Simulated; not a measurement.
**EuN (CsCl-type structure)**

Computed with an electronic-structure code (plane waves, PAW, 420 eV cutoff): PBE, scalar-relativistic, collinear spin, Γ-centred 12×12×12 mesh, 0.05 eV Gaussian smearing; PAW files: the program's generated set soft_2.

```xyz
2
Lattice="3.0731 0.0000 0.0000 0.0000 3.0731 0.0000 0.0000 0.0000 3.0731" Properties=species:S:1:pos:R:3 pbc="T T T"
Eu    0.0000    0.0000    0.0000
N     1.5365    1.5365    1.5365
```

The start was a prototype's sites filled with these elements. The Crystallography Open Database lists the compound in space group Fm-3m (rock salt), so this is a trial structure.

Magnetic state: ferromagnetic, site spin moments Eu 6.36; N -0.54 μB.

The run above is the reference. The same cell was run again with other input settings; several of them aren't fit for production, so the rows show the settings' effect and aren't properties of the material.

```tsv
keys changed	outcome	ΔE (meV/atom)	P (GPa)	gap on the mesh (eV)	cell moment (μB)	largest force component (eV/Å)	SCF iterations	rough core-seconds	new warnings
none (reference)	converged	0.0	0.0	metal	6.00	0.000	–	–	–
basis.ecutwfc: 420 → "14.7 Ry"; scf.eigensolver.kind: "davidson"	converged	7261.0	27.7	metal	6.02	0.000	15	10	cutoff below recommended; given moment on shells
scf.occupations.method: "gaussian" → "methfessel_paxton"; scf.occupations.width: 0.05 → 0.2; scf.mixing.preconditioner: "kerker"; hamiltonian.dispersion: "d3bjatm"	converged	–	-3.3	metal	6.00	0.000	16	13	given moment on shells
scf.n_extra_bands: 16; basis.xc_grid: 3	converged	0.0	0.0	metal	6.00	0.000	14	15	given moment on shells
scf.convergence.dr2_threshold: 1e-06	converged	0.0	0.0	metal	6.00	0.000	13	12	force scf threshold loose; given moment on shells; stress scf threshold loose
```

These changes also left energy (to 0.1 meV/atom), pressure, gap, moment and forces as in the reference: basis.xc_grid: 4; scf.lower_state_search: "light" | scf.convergence.dr2_threshold: 1e-08.

ΔE is the energy with the smearing extrapolated to zero. It is left out where the change alters the Hamiltonian or the spin treatment. The varied runs start from atomic densities (corrected by the program's trained start where that serves), with the default search for lower states unless a row changes it, while the reference went on from a saved state, so a magnet may end in another state whatever the setting.

What happens with these changes: hamiltonian.xc: "pbe" → "rpbe"; scf.mixing.preconditioner: "kerker_dos"?

outcome converged, P (GPa) 4.0, gap on the mesh (eV) metal, cell moment (μB) 6.00, largest force component (eV/Å) 0.000, SCF iterations 12, rough core-seconds 12, new warnings given moment on shells.

The pair part of a dispersion correction pulls inward (a three-body part mostly pushes out), and in metals and ionic crystals with large ions it often overbinds.

2 further runs (cut off, refused for memory, with changed atoms or starts, or in doubt) are left out.

Of the reference: Without a U the 4f levels of Eu lie too near the Fermi level, so their share of the states there, and what hangs on it, is overstated. For elements this heavy, spin–orbit coupling would shift levels and gaps; it isn't included here. The run wasn't fully tested for a lower electronic state. Site moments are of spin, integrated over atomic spheres. A displaced or strained copy of the relaxed cell lay 1.5 meV/atom lower, so the structure isn't a true minimum at this level, unless the mesh, which matters in a metal, makes it so. For an f⁶ shell, the formal count of Eu here, Hund's rules give L = S = 3 and J = 0, a non-magnetic ion. Spin-polarised DFT, with or without U, favours a large spin moment instead, a known failure, so moments and magnetic energies here aren't predictions.

Hardware used for the timed runs behind this: 2 threads of Arm Neoverse V1. The hosts were shared with other jobs. The program was a development build.
